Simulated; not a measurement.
Theory: DFT PBE, scalar-relativistic, plane waves, PAW, and for the lanthanide a 4f-in-core norm-conserving potential. All cells share a 630 eV cutoff and Γ-centred k meshes spaced at most about 0.3 Å⁻¹ (about 0.25 or finer for metals, 2π included). No spin polarisation.

All energies are static (0 K, no zero-point motion).

Two relaxed structures of DySb2S3:

A.

```
Dy Sb S
1.0
     3.71068    2.14236    3.33015
    -3.71068    2.14236    3.33015
     0.00000   -4.28473    3.33015
Dy Sb S
1 2 3
Direct
  0.00000 0.00000 0.00000
  0.65903 0.65903 0.65903
  0.34097 0.34097 0.34097
  0.00000 0.00000 0.50000
  0.50000 0.00000 0.00000
  0.00000 0.50000 0.00000
```

B.

```
Dy Sb S
1.0
     3.46478   -4.33170    0.00000
     3.46478    4.33170    0.00000
     0.00000    0.00000    5.55672
Dy Sb S
1 2 3
Cartesian
  3.4648 0.0000 0.0000
  1.7324 2.1659 2.7784
  1.7324 -2.1659 2.7784
  3.4648 0.0000 2.7784
  1.7324 -2.1659 0.0000
  1.7324 2.1659 0.0000
```

Question: Which form is favoured at zero pressure, and by what margin per atom?

Answer: B is lower, by 38 meV/atom. A has space group R-3m (No. 166), 26.5 Å³/atom and no gap on its mesh; B has space group Cmmm (No. 65), 27.8 Å³/atom and no gap. Counting S or Sb atoms around Dy (for each partner element, those within 1.25 times its shortest distance or 1.15 times the sum of covalent radii, where it is the nearest in units of that sum or under 1.3; a plus sign parts groups by distance over the sum of covalent radii), A has Dy 8 and B has Dy 6+8. The lower one is the more open, so pressure narrows the difference. In A, Dy is surrounded by 6 S at 2.71 Å and 2 Sb at 3.41 Å; Sb is surrounded by 3 S at 2.76 Å, 1 Sb at 3.18 Å and 1 Dy at 3.41 Å; S is surrounded by 2 Dy at 2.71 Å and 2 Sb at 2.76 Å. In B, around Dy lie 6 S at 2.77–2.78 Å and 8 Sb at 3.93 Å; Sb has 4 S at 2.77–2.78 Å; S on a site of symmetry mmm is surrounded by 4 Sb at 2.77 Å and 2 Dy at 2.78 Å; 1 more site not described. Both come from invented guesses. The lowest form computed isn't among them: it has space group Cmmm (No. 65), 22.9 Å³/atom and lies 32 meV/atom below the best shown.

These runs have no spin–orbit coupling, which can matter for Sb. In R-3m, Cmmm an odd number of valence electrons (the lanthanide is held trivalent, its 4f shell in the core) allows no gap without spin; another valence of the lanthanide, a larger cell or a magnetic state could open one. Cells relaxed within their symmetry can be saddle points. Some candidate types were left out of the draw beforehand, so a known form may be missing.

The lanthanide is trivalent by construction, without f bands, f moments or other valences.
